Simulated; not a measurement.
All numbers below come from DFT PBE, scalar-relativistic, plane waves, PAW, and for the lanthanide a 4f-in-core norm-conserving potential. All cells share a 630 eV cutoff and Γ-centred k meshes spaced at most about 0.3 Å⁻¹ (about 0.25 or finer for metals, 2π included). No spin polarisation.

Temperature and zero-point effects are left out.

Two forms of Dy₂Be₃O were relaxed alike.

A.

```
Dy Be O
1.0
     4.50323    0.00000    0.00000
    -2.25162    3.89992    0.00000
     0.00000    0.00000    5.17284
Dy Be O
2 3 1
Direct
  0.33333 0.66667 0.00000
  0.66667 0.33333 0.00000
  0.56575 0.00000 0.50000
  0.00000 0.56575 0.50000
  0.43425 0.43425 0.50000
  0.00000 0.00000 0.00000
```

B.

```
Dy Be O
1.0
     4.54397    0.00000    0.00000
    -2.27199    3.93520    0.00000
     0.00000    0.00000    5.18625
Dy Be O
2 3 1
Cartesian
  2.2720 1.3117 0.0000
  0.0000 2.6235 0.0000
  2.2720 0.0000 2.5931
  1.1360 1.9676 2.5931
  -1.1360 1.9676 2.5931
  0.0000 0.0000 0.0000
```

Question: Which is lower in energy, and by how much?

Answer: They are level within the accuracy (3 meV/atom apart, with A the lower in these runs). A has space group P-62m (No. 189), 15.1 Å³/atom and no gap on its mesh; B has space group P6/mmm (No. 191), 15.5 Å³/atom and no gap. Even the lower one lies +0.35 eV/atom against the reference forms of the elements (uncorrected), so neither is stable at this level. In A, around Dy lie 3 Dy at 2.60 Å, 3 O at 2.60 Å and 6 Be at 2.91 Å; Be is surrounded by 4 Be at 2.31 Å and 4 Dy at 2.91 Å; O has 6 Dy at 2.60 Å. In B, Dy has 3 O at 2.62 Å, 3 Dy at 2.62 Å and 6 Be at 2.91 Å; Be has 4 Be at 2.27 Å and 4 Dy at 2.91 Å; O has 6 Dy at 2.62 Å. Both come from invented guesses. The lowest form computed isn't among them: it has space group R-3m (No. 166), 14.7 Å³/atom and lies 0.99 eV/atom below the best shown.

For metals, differences of a few meV/atom aren't resolved. Cells relaxed within their symmetry can be saddle points. Some types were kept out of the candidates beforehand, so the set may lack a known form.

The lanthanide is trivalent by construction, without f bands, f moments or other valences.
